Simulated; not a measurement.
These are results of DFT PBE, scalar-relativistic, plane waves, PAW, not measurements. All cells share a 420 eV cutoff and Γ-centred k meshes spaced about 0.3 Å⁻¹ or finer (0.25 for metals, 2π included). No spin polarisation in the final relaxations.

All energies are static (0 K, no zero-point motion). All come from trial cells, and lower structures may exist.

Task: Order these relaxed structures of La2TaF2 by energy, lowest first, with the energy over the lowest of them.
1. Space group I4/mmm (No. 139), tetragonal, a = 3.685 Å, c = 15.815 Å. La has 4 F at 2.54 Å and 4 Ta at 3.41 Å; Ta is surrounded by 8 La at 3.41 Å and 4 Ta at 3.69 Å; F has 4 La at 2.54 Å and 4 F at 2.61 Å.
2. Space group P4/nmm (No. 129), tetragonal, a = 3.958 Å, c = 15.157 Å. La on its first site is surrounded by 4 F at 2.51 Å; around La on its second site lie 4 F at 2.65 Å and 4 Ta at 3.33 Å; Ta is surrounded by 4 Ta at 2.80 Å and 4 La at 3.33 Å; F has 4 La at 2.51–2.65 Å and 4 F at 2.80 Å.

Result: 2 (0 meV/atom), 1 (119 meV/atom). Forms: 2 P4/nmm; 1 I4/mmm. Counting F atoms around La and Ta (those within 1.25 times the shortest such distance or 1.15 times the sum of covalent radii, 1.27 where that leaves under three; a plus sign parts nearer from farther groups; the shortest distance is added where it exceeds 1.18 times the sum of covalent radii): cell 2 has La 4, Ta 2+8 from 4.4 Å; cell 1 has La 4, Ta 8 from 4.4 Å.

Spin–orbit coupling, which can matter for Ta, is left out. In I4/mmm an odd number of electrons in the primitive cell allows no gap without spin; a larger cell or a magnetic state could open one. A magnetic state wasn't ruled out in cells without spin, among them P4/nmm. With atoms moved at random, P4/nmm (by 117 meV/atom) fell into a lower structure. Without a clear test, and held by symmetry: I4/mmm. Some types were kept out of the candidates beforehand, so the set may lack a known form.

Timing: 4 of the runs behind this (PBE cell relaxation; inputs of 5 to 10 atoms) took 1.8 to 3.5 min of wall time each, on one thread of Arm Neoverse V1. Launch command: `dft run input.yaml --threads 1 --pin off --max-ram 2560MiB --backend cpu --events-out ev --progress --plain --runs-dir out`. The hosts were shared with other jobs. The program was a development build.
